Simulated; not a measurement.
Computed with DFT PBE, scalar-relativistic, plane waves, PAW. Each cell gets a short relaxation within its symmetry: 420 eV, a coarse mesh through Γ, smearing of 0.15 eV, at most 16 steps to 0.08 eV/Å and 0.8 GPa. Magnetic atoms start with parallel moments. Energies are free energies per atom, good to about 0.1 eV/atom between metallic cells, end volumes are rough, and groups of ends are read at 0.1 Å.

Two trial cells of InMoSe3, not yet relaxed:

A.

Space group P-6m2 (No. 187). a = 4.820 Å, b = 4.820 Å, c = 6.542 Å, α = 90.00°, β = 90.00°, γ = 120.00°
```tsv
atom	site	symmetry	x	y	z
In	1f	-6m2	0.6667	0.3333	0.5000
Mo	1e	-6m2	0.6667	0.3333	0.0000
Se	3j	mm2	0.1406	0.8594	0.0000
```

B.

Space group P6/mmm (No. 191). a = 4.508 Å, b = 4.508 Å, c = 7.863 Å, α = 90.00°, β = 90.00°, γ = 120.00°
```json
{"atom": "In", "site": "1b", "symmetry": "6/mmm", "x": "0.0000", "y": "0.0000", "z": "0.5000"}
{"atom": "Mo", "site": "1a", "symmetry": "6/mmm", "x": "0.0000", "y": "0.0000", "z": "0.0000"}
{"atom": "Se", "site": "3f", "symmetry": "mmm", "x": "0.5000", "y": "0.0000", "z": "0.0000"}
```

Question: Which is lower as given, and which after relaxing?

Answer: As given, A is lower by 0.47 eV/atom. Relaxed, both fall into the same structure. A goes from P-6m2 at 26.3 Å³/atom to P6/mmm at 30.0 Å³/atom and gains 2.02 eV/atom. B goes from P6/mmm at 27.7 Å³/atom to P6/mmm at 30.3 Å³/atom and gains 2.49 eV/atom. The closest pair in A goes from Se–Se at 2.03 Å to In–Mo at 2.74 Å. The closest pair in B goes from Mo–Se and Se–Se at 2.25 Å to In–Mo at 2.75 Å. At the end, in A: In has 2 Mo at 2.74 Å; around Mo lie 2 In at 2.74 Å and 6 Se at 2.81 Å; Se has 2 Mo at 2.81 Å and 4 Se at 2.81 Å. The lowest end among all the guesses of this search lies 0.89 eV/atom under the better of the two.

Other magnetic orders may lie lower.

Timing: of two of the runs behind this (PBE cell relaxation; inputs of 5 atoms), the shorter took 99 s of wall time and the longer 2.1 min, on one thread of AMD EPYC 7R43 (Zen 3). Launch command: `dft run input.yaml --threads 1 --pin off --max-ram 2560MiB --backend cpu --events-out ev --progress --plain --runs-dir out`. The hosts were shared, and the program was a development build.
